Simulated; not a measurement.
A set of 12 reactions (ligand exchange), with CCSD(T)/CBS values in kJ/mol:

```tsv
reaction	ΔE
`N[SiH](F)CF` + `N[SiH2]S` → `N[SiH2]S[SiH](N)F` + `CF`	-94.9
`B[AsH]C[SiH3]` + `[OH][AlH][OH]` → `B[O][AlH][OH]` + `[SiH3]C[AsH2]`	-114.9
`C=[C]([AlH2])BO` + H₂Te → `OB[TeH]` + `C=[CH][AlH2]`	-35.6
`OB(O)OC[SiH3]` + `N[SiH3]` → `[SiH3]N[SiH3]` + `COB(O)O`	-87.7
`O=C(O)[CH2][GeH3]` + `N=C=S` → `S=C=[N][GeH3]` + `CC(=O)O`	-60.8
`C#CC(=O)[SiH3]` + `[OH][GeH2][OH]` → `[OH][GeH2][O][SiH3]` + `C#CC=O`	-121.4
`PS` + H₂Te → `P[TeH]` + H₂S	-30.3
`C[S][InH2]` + `[SiH3]N[SiH3]` → `[SiH3][N]([SiH3])[InH2]` + CH₃SH	45.5
`[AsH2]CB1CC1` + CH₃OH → `CO[AsH2]` + `CB1CC1`	15.1
`CC(O)O[SiH3]` + `[OH][Al]([OH])[F]` → `[OH][Al]([F])[O][SiH3]` + `CC(O)O`	-30.8
`[SiH3][SiH2][SeH]` + `CC(F)S` → `CC(F)S[SiH3]` + `[SiH3][SeH]`	-45.5
`BN[SiH2]F` + `[BH2][AlH][OH]` → `B[O][AlH][BH2]` + `N[SiH2]F`	-9.2
```

Gas-phase electronic energies from the program, PBE0-D4/def2-TZVP geometries. CCSD(T)/CBS is the MP2 limit (def2-TZVPP, def2-QZVPP) plus CCSD(T) − MP2 in def2-TZVPP, frozen cores. This one scheme is used for every species. Functionals use def2-TZVPP. B3LYP here is the variant with VWN-RPA as its local correlation; programs differ in this. def2 core potentials past Kr. For As, Ge, In, Se, Te outer-core shells are correlated without core-valence functions, which leaves a few kJ/mol of doubt a bond. Scalar relativity is left out up to krypton. Each species was taken in one conformer, which may not be the lowest.

Give the mean, mean absolute and largest difference (level minus CCSD(T)/CBS, kJ/mol) for: PBE-D4, r2SCAN-D4, PBE0-D4, B3LYP-D4, B2PLYP, r2SCAN, PBE0, HF/def2-TZVPP, MP2/def2-TZVPP, SCS-MP2/def2-TZVPP, CCSD/def2-TZVPP, MP2/def2-QZVPP, SCS-MP2/def2-QZVPP, HF/CBS(def2). (Estimate.)

The program gave:
```json
{"level": "PBE-D4", "mean": "6.1", "mean absolute": "6.6", "largest": "19.9"}
{"level": "r2SCAN-D4", "mean": "1.4", "mean absolute": "3.9", "largest": "10.9"}
{"level": "PBE0-D4", "mean": "3.4", "mean absolute": "4.1", "largest": "12.6"}
{"level": "B3LYP-D4", "mean": "-0.4", "mean absolute": "4.3", "largest": "-11.8"}
{"level": "B2PLYP", "mean": "-1.3", "mean absolute": "4.8", "largest": "-11.3"}
{"level": "r2SCAN", "mean": "1.4", "mean absolute": "3.9", "largest": "12.0"}
{"level": "PBE0", "mean": "3.6", "mean absolute": "4.9", "largest": "16.4"}
{"level": "HF/def2-TZVPP", "mean": "-9.2", "mean absolute": "16.1", "largest": "-30.9"}
{"level": "MP2/def2-TZVPP", "mean": "-1.8", "mean absolute": "2.8", "largest": "-7.1"}
{"level": "SCS-MP2/def2-TZVPP", "mean": "-3.5", "mean absolute": "4.0", "largest": "-9.8"}
{"level": "CCSD/def2-TZVPP", "mean": "-1.0", "mean absolute": "3.7", "largest": "-7.0"}
{"level": "MP2/def2-QZVPP", "mean": "-2.1", "mean absolute": "3.2", "largest": "-7.4"}
{"level": "SCS-MP2/def2-QZVPP", "mean": "-3.7", "mean absolute": "3.8", "largest": "-9.3"}
{"level": "HF/CBS(def2)", "mean": "-10.0", "mean absolute": "16.8", "largest": "-32.4"}
```

The largest T1 diagnostic in the set is 0.019, for `N=C=S` (customary mark 0.02).

CCSD(T)/CBS is a level of theory with its own doubt, and the functionals carry their triple-zeta basis error, so these figures describe this set and don't rank the functionals.

Wall times of runs on species here (3 to 13 atoms): PBE-D4/def2-TZVPP single point (46 runs), 0.2 to 12 s each on 2 to 4 threads, plus one NVIDIA H100 GPU for 3 of the runs; B3LYP-D4/def2-TZVPP single point (46 runs), 0.25 to 9.5 s each on 2 to 4 threads, plus one NVIDIA H100 GPU for 3 of the runs; r2SCAN-D4/def2-TZVPP single point (46 runs), 0.45 to 12 s each on 2 to 4 threads, plus one NVIDIA H100 GPU for 3 of the runs; CCSD(T)/def2-QZVPP single point (11 runs), 3 to 87 s each on 2 to 4 threads, plus one NVIDIA H100 GPU for 3 of the runs; PBE0-D4/def2-TZVP relaxation (46 runs), 0.6 s to 2.7 min each on 2 to 4 threads, plus one NVIDIA H100 GPU for 3 of the runs; PBE0-D4/def2-TZVP vibrational analysis (38 runs), 1.5 s to 4.3 min each on 2 to 4 threads. They ran on various AMD EPYC, Arm Neoverse and Intel Xeon processors (where recorded). Some hosts and some GPUs were shared, and the program was a development build.
